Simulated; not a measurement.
## CdI2-type NiF2

Computed with an electronic-structure code (plane waves, PAW, 420 eV cutoff): PBE, scalar-relativistic, collinear spin, Γ-centred 12×12×8 mesh, 0.05 eV Gaussian smearing; PAW files: the program's generated set soft_2.

```xyz
3
Lattice="3.1002 0.0000 0.0000 -1.5501 2.6849 0.0000 0.0000 0.0000 5.1200" Properties=species:S:1:pos:R:3 pbc="T T T"
Ni    0.0000    0.0000    0.0000
F     0.0000    1.7899    0.9794
F     1.5501    0.8950    4.1406
```

The start was a prototype's sites filled with these elements. The Crystallography Open Database lists the compound in space group P42/mnm, so this is a trial structure.

Magnetic state: ferromagnetic, site spin moments Ni 1.65; F 0.15 μB.

The run above is the reference. The same cell was run again with other input settings; several of them aren't fit for production, so the rows show the settings' effect and aren't properties of the material.

```tsv
keys changed	outcome	ΔE (meV/atom)	P (GPa)	gap on the mesh (eV)	cell moment (μB)	largest force component (eV/Å)	SCF iterations	rough core-seconds	new warnings
none (reference)	converged	0.0	0.0	1.48	2.00	0.000	–	–	–
scf.occupations.width: 0.05 → null; scf.occupations.method: "gaussian" → "tetrahedron"	converged	0.0	0.0	1.48	2.00	0.000	12	22	band table not solved further; tetrahedron derivatives may miss energy slope
scf.convergence.dr2_threshold: 1e-09	converged	0.0	0.0	1.48	2.00	0.000	13	19	stress scf threshold loose
```

These changes also left energy (to 0.1 meV/atom), pressure, gap, moment and forces as in the reference: basis.xc_grid: 4 | basis.xc_grid: 3.

ΔE is the energy with the smearing extrapolated to zero. It is left out where the change alters the Hamiltonian or the spin treatment. The varied runs start from atomic densities (corrected by the program's trained start where that serves), with the default search for lower states unless a row changes it, while the reference went on from a saved state, so a magnet may end in another state whatever the setting.

What happens with these changes: hamiltonian.hubbard: {"sites": [{"species": "Ni", "l": "d", "u_eff": 4.0}], "double_counting": "amf"}; scf.initial_density.chi_scale: 0.1; hamiltonian.dispersion: "d4"?

outcome converged, P (GPa) 0.2, gap on the mesh (eV) 3.79, cell moment (μB) 2.00, largest force component (eV/Å) 0.114, SCF iterations 15, rough core-seconds 50.

What happens with these changes: kpoints.mp_grid.grid: [12, 12, 8] → [15, 15, 10]; hamiltonian.pseudopotentials: {"kind": "nc"}; scf.n_extra_bands: 2?

outcome converged, P (GPa) -7.0, gap on the mesh (eV) metal, cell moment (μB) 2.00, largest force component (eV/Å) 0.390, SCF iterations 14, rough core-seconds 30, new warnings cutoff below recommended; moment headroom below auto.

Other pseudopotential files need their own cutoff; where it is too low, pressure and moments show the cutoff and not the files.

In «hamiltonian.hubbard: {"sites": [{"species": "Ni", "l": "d", "u_eff": 4.0}], "double_counting": "amf"}; scf.initial_density.chi_scale: 0.1; hamiltonian.dispersion: "d4"» the pressure rises though a dispersion correction pulls inward, so the other changes outweigh it.

3 further runs (cut off, refused for memory, with changed atoms or starts, or in doubt) are left out.

Of the reference: Kohn–Sham gaps of semilocal functionals lie under measured ones, often by a third or more. The run wasn't fully tested for a lower electronic state. Site moments are of spin, integrated over atomic spheres. The moments were started parallel, and the real magnetic order may be another.

Hardware used for the timed runs behind this: 2 threads of Arm Neoverse V1. The hosts were shared with other jobs. The program was a development build.
